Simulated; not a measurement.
A generator proposed this cell of GeP.

```
Ge P
1.0
     0.00000    2.80321    2.80321
     2.80321    0.00000    2.80321
     2.80321    2.80321    0.00000
Ge P
1 1
Direct
  0.25000 0.25000 0.25000
  0.00000 0.00000 0.00000
```

Level of theory: DFT PBE, scalar-relativistic, plane waves, PAW. Cutoff 420 eV; k points 6×6×6 on the computed 2-atom cell (Γ-centred); Gaussian smearing, width 0.10 eV; no spin polarisation.

The zero of energy is the elements' standard structures at the same level; no fitted shifts are applied. The references include black phosphorus.

Task: Estimate its pressure, forces and energy as it stands.

Result: The pressure is 2.1 GPa (it wants to expand), the largest force is 0.00 eV/Å (symmetry fixes the atoms), and the energy is +0.25 eV/atom against the elements. The shortest distance is 2.43 Å.

Task: How much does it gain on relaxing, and where does it end?

Result: Relaxing gains under 0.1 eV/atom (the start's value is from the coarse mesh, so the gain is rough) in 5 ionic steps and ends at +0.25 eV/atom on the finer mesh. The symmetry stays F-43m (No. 216). The end has the zinc blende type. The volume per atom grows by 5.9 %, from 22.0 to 23.3 Å³. The shortest distance goes from 2.43 Å (Ge–P) to 2.47 Å (Ge–P). Conventional cell: a = 5.715 Å. Ge is surrounded by 4 P at 2.47 Å; around P lie 4 Ge at 2.47 Å.

The last run used an 18×18×18 mesh for its 2-atom cell and Gaussian smearing of 0.10 eV. An odd number of electrons in the primitive cell allows no gap without spin; a larger cell or a magnetic state could open one. The cell is a metal run without spin; a magnetic state may lie lower. The reference form of P is held partly by dispersion forces, which this level lacks. The relaxation can't lower the symmetry of the start. A structure relaxed within its symmetry needn't be a true minimum. Another cell of GeP relaxed alike, in P6_3/mmc, lies 109 meV/atom lower, so this cell isn't the stable form at this level.

Wall times, where recorded: PBE single point (2 atoms), 1.4 s; PBE cell relaxation (2 runs, 2 to 4 atoms), 40 s to 1.8 min each. They ran on one thread of Intel Xeon Platinum 8259CL (Skylake/Cascade Lake). Launch command: `dft run input.yaml --threads 1 --pin off --max-ram 2560MiB --backend cpu --events-out ev --progress --plain --runs-dir out`. This isn't a like-for-like benchmark. The hosts were shared, so the times are rough. The program was a development build.
